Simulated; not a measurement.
**CdS: a single-point run**

Aim: a sound single-point run of CdS. The structure is shown as the input types it. The cell is built on a prototype (CsCl type) and needn't be the phase found in nature.

Program: an electronic-structure code. Level of theory: density functional or hybrid calculation with the settings of its input, plane waves (as first typed). These are calculated values, not measurements.

3 further runs of the same task are left out: 3 that didn't finish.

## 1. Starting point

Symmetry: Pm-3m, No. 221, cubic system. The conventional cell has a = 3.387 Å, b = 3.387 Å, c = 3.387 Å, α = 90.00°, β = 90.00°, γ = 90.00°. Around Cd (site symmetry m-3m) lie 8 S at 2.93 Å. Around S (site symmetry m-3m) lie 8 Cd at 2.93 Å.

Coordinates:

```xyz
2
Lattice="3.3869 0.0000 0.0000 0.0000 3.3869 0.0000 0.0000 0.0000 3.3869" Properties=species:S:1:pos:R:3 pbc="T T T"
Cd    0.0000    0.0000    0.0000
S     1.6935    1.6935    1.6935
```

## 2. Input and run

Contents of input.yaml:

```yaml
crystal:
  lattice:
    - [3.3869086123, 0.0, 0.0]
    - [0.0, 3.3869086123, 0.0]
    - [0.0, 0.0, 3.3869086123]
  atoms:
    - { symbol: Cd, position: [0.0, 0.0, 0.0] }
    - { symbol: S, position: [0.5, 0.5, 0.5] }
kpoints:
  mp_grid: { grid: [6, 6, 6] }
hamiltonian:
  xc: pbe
scf:
  occupations: { method: cold, width: 1.5 }
  n_extra_bands: 4
output:
  forces: true
  stress: true
  eigenvalues: true
```

Run with:

```
$ dft run input.yaml --threads 4 --pin off --max-ram 3686MiB --backend cpu --events-out ev --progress --plain --runs-dir out
```

Q: Will this input give a usable result? If not, why, and what should change?

The program finished normally. Convergence says nothing about whether the input makes sense.

The suspect setting: scf.occupations.method is cold; scf.occupations.width is 1.5. Occupations are smeared over electronvolts, wider than many features of the bands.

Run again and compare: set scf.occupations.method to fermi_dirac and scf.occupations.width to 0.02.

Timing: of two timed runs behind this (inputs of 2 atoms), the shorter took 0.29 s of wall time and the longer 0.32 s, on 4 threads (processor not recorded). For example: PBE single point, 0.29 s. The program was a development build.
